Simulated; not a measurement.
Computed with DFT PBE, scalar-relativistic, plane waves, PAW, and for the lanthanide a 4f-in-core norm-conserving potential. Settings: cutoff 660 eV, Γ-centred meshes spaced at most about 0.3 Å⁻¹, and about 0.25 Å⁻¹ or finer for metals (2π included), Gaussian smearing. Spin is collinear in cells that carry moments; the others ran without spin or lost their moments.

Temperature and zero-point effects are left out.

Question: Order these relaxed structures of Pr3Mo by energy, lowest first, with the energy over the lowest of them.
A. (no moments) Space group Pm-3m (No. 221), cubic, a = 5.599 Å. Pr has 2 Mo at 2.80 Å and 8 Pr at 3.96 Å; Mo is surrounded by 6 Pr at 2.80 Å.
B. (parallel moments up to 1.1 μB) Space group Pm-3m (No. 221), cubic, a = 4.864 Å. Pr is surrounded by 4 Mo at 3.44 Å and 8 Pr at 3.44 Å; around Mo lie 12 Pr at 3.44 Å.

Answer: B (0 meV/atom), A (250 meV/atom). Forms: B Cu3Au (L1_2) type, Pm-3m; A ReO3 type, Pm-3m. Counting all near atoms (those within 1.25 times the shortest distance at each site): B has Pr 12, Mo 12; A has Pr 2, Mo 6. Both come from invented guesses. Even the lowest of the cells shown lies +0.55 eV/atom against the elements.

Another magnetic order may lie lower. Cells relaxed within their symmetry can be saddle points. Some types were kept out of the candidates beforehand, so the set may lack a known form.

The lanthanide is trivalent by construction, without f bands, f moments or other valences. The reference runs of the other elements, and any phases without the lanthanide, used 420 eV, which shifts energies against them by under 10 meV/atom. The lanthanide's reference is the lowest of its hcp, dhcp and fcc cells.
